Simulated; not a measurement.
Input

```yaml
crystal:
  lattice:
    - [4.2814872471, 0.0, 0.0]
    - [-2.1407436236, 3.7078767219, 0.0]
    - [0.0, 0.0, 2.6256488877]
  atoms:
    - { symbol: Rh, position: [0.0, 0.0, 0.0] }
    - { symbol: Rh, position: [0.3333333333, 0.6666666667, 0.5] }
    - { symbol: Rh, position: [0.6666666667, 0.3333333333, 0.5] }
hamiltonian:
  xc: pbesol
  pseudopotentials:
    kind: paw
    paw:
      Rh: "pseudopotentials/Rh.paw"
basis:
  ecutwfc: 420
  fft_grid_basis: typed
kpoints:
  mp_grid: { grid: [10, 10, 13], shift: [0, 0, 0] }
magnetization:
  spin_polarized: false
scf:
  occupations: { method: fermi_dirac, width: 0.1 }
  lower_state_search: "off"
output:
  stress: true
```

Terminal output

```
Warning: the record states the generating functional pbe (its physics header spells it `PBE`), which answers neither for hamiltonian.xc's functional nor for the pbesol family's — results may be inconsistent (PPs are generated against a specific XC)
Engine: dft, x86_64-unknown-linux-gnu
Pseudopotentials: kind: paw
Pseudopotential: Rh, paw, valence charge 17, recommended cutoff 420 eV (normal) 
Functional definition: PBEsol
  exchange = pbesol_x
  correlation = pbesol_c
Crystal: 3 atoms, lattice volume = 41.683 Å³
Basis set: ecut = 420 eV, 795 PW (Γ)
Bands: 31, of which v1, the nominal top of the filled ones, is band 26 counted from 1 (25 counted from 0)
Symmetry: 24 space group operations
Space group: P6/mmm (ITA 191), of the structure as read, at distance tolerance 3.5e-5 Å
k-points: 98 of 1300
Non-local potential: Rh, projectors of the file, l = 0: 3, l = 1: 2, l = 2: 2, l = 3: 1
PAW form: soft (Blöchl's): semilocal exchange-correlation on the pseudo side does not see the compensation charge
PAW frozen core: Rh, regenerated for the run's functional, and the local potential with it (the file was generated under x = pbe(κ = 0.804, μ = 0.2195149727645171), c = pbe(β = 0.06672455060314922))
PAW one-centre angular grid: Rh, 590 points (default); XC on 64 Gauss nodes
Initial density: superposition of atomic densities (neutral atoms: chi_scale 0, normalization atom), corrected by the library's trained network
Initial wavefunctions: pseudopotential atomic-orbital guess
Functional: x = pbesol(κ = 0.804, μ = 0.12345679012345678), c = pbesol(β = 0.046)
SCF iter   1: F=—  HF=-19015.596749 eV  |F-HF|=—  |Δ(HF+E_count)|=         —  Δρ=1.30e-2  dr2=5.21e-2  ethr=1.77e-3  ⟨swp⟩=5.3  Hψ=10692  notcnv=0
SCF iter   2: F=—  HF=-19015.590525 eV  |F-HF|=—  |Δ(HF+E_count)|=   6.22e-3  Δρ=7.13e-3  dr2=2.05e-2  ethr=1.02e-4  ⟨swp⟩=1.2  Hψ=4060  notcnv=0
SCF iter   3: F=—  HF=-19015.586620 eV  |F-HF|=—  |Δ(HF+E_count)|=   3.90e-3  Δρ=7.29e-4  dr2=3.16e-4  ethr=4.02e-5  ⟨swp⟩=2.0  Hψ=3943  notcnv=0
SCF iter   4: F=—  HF=-19015.586615 eV  |F-HF|=—  |Δ(HF+E_count)|=   4.67e-6  Δρ=5.44e-4  dr2=8.12e-5  ethr=6.20e-7  ⟨swp⟩=2.3  Hψ=5068  notcnv=0
SCF iter   5: F=—  HF=-19015.586600 eV  |F-HF|=—  |Δ(HF+E_count)|=   1.53e-5  Δρ=5.42e-5  dr2=6.78e-7  ethr=1.59e-7  ⟨swp⟩=2.2  Hψ=5241  notcnv=0
SCF iter   6: F=-19015.586600 eV  HF=-19015.586600 eV  |F-HF|=1.32e-8  |Δ(HF+E_count)|=   1.81e-8  Δρ=6.53e-6  dr2=1.55e-8  ethr=1.96e-10  ⟨swp⟩=4.0  Hψ=10846  notcnv=0
SCF 1 converged in 6 iterations: F = -19015.586600 eV  dr2 = 1.55e-8
SCF converged after 6 iterations
Free energy (F): -19015.586600 eV
Harris-Foulkes:  -19015.586600 eV  (|F-HF|=1.32e-8)
Internal energy: -19015.407387 eV  (E = F + TS)
E sigma→0 (E₀):  -19015.496993 eV
Entropy (-TS):   -0.179214 eV (-59.738 meV/atom)
Fermi energy:    21.986259 eV
--- Per-component energies (eV) ---
  E_band       = -273.947341
  E_kinetic    = 1720.662005
  E_local      = -4758.560497  (includes V_loc(G=0)·N_el)
  E_nonlocal   = 1071.001771
  E_hartree    = 1671.233783
  E_xc         = -661.516366
  E_vxc        = -833.470443  (∫ρ·V_xc dr)
  E_paw        = -10572.256384  (= ΣΔE_a)
  E_vpaw       = -816.049269  (= ΣTr[D̂ρ^β])
  E_aug_tail   = 0.002560  (compensation charges beyond the density's cutoff)
  E_ewald      = -7486.802859
  E_core_change = 0.828599  (= ΣΔE_core)
  E_smearing   = -0.179214  (= −TS)
  E_closure    = -0.000000  (closes the sum)
  Σ components = -19015.586600   (vs F -19015.586600, Δ=0.00e0)
--- Stress (GPa, compression-positive) ---
        0.259855      -0.000000       0.000000
       -0.000000       0.259855       0.000000
        0.000000       0.000000      -0.721834
  P = ⅓ Tr σ = -0.0674 GPa (-0.674 kbar)
```

Timing: the PBEsol equation of state behind this (3 atoms in its input) took 1.4 s on 2 threads (processor not recorded). The program was a development build.
